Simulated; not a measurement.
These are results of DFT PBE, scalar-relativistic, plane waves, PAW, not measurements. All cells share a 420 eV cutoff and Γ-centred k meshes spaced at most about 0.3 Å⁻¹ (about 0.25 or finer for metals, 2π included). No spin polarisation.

These are static total energies at zero pressure.

Compare these two cells of Mo₄N, each relaxed at this level.

A.

```
CELL_PARAMETERS angstrom
4.20945 0.00000 0.00000
0.00000 4.20945 0.00000
0.00000 0.00000 4.20945
ATOMIC_POSITIONS crystal
Mo 0.23605 0.23605 0.23605
Mo 0.76395 0.76395 0.23605
Mo 0.76395 0.23605 0.76395
Mo 0.23605 0.76395 0.76395
N 0.50000 0.50000 0.50000
```

B.

```
CELL_PARAMETERS angstrom
4.11619 0.00000 0.00000
0.00000 4.11619 0.00000
0.00000 0.00000 4.11619
ATOMIC_POSITIONS crystal
Mo 0.50000 0.00000 0.00000
Mo 0.00000 0.50000 0.00000
Mo 0.00000 0.00000 0.50000
Mo 0.50000 0.50000 0.50000
N 0.00000 0.00000 0.00000
```

Question: Which form is favoured at zero pressure, and by what margin per atom?

Answer: B is lower, by 0.40 eV/atom. A has space group P-43m (No. 215), 14.9 Å³/atom and no gap on its mesh; B has space group Pm-3m (No. 221), 13.9 Å³/atom and no gap. Counting Mo atoms around N (those within 1.25 times the shortest such distance or 1.15 times the sum of covalent radii), A has N 4 and B has N 6. The denser one is the lower, and pressure would at first widen the difference. Both come from invented guesses.

Cells relaxed within their symmetry can be saddle points.
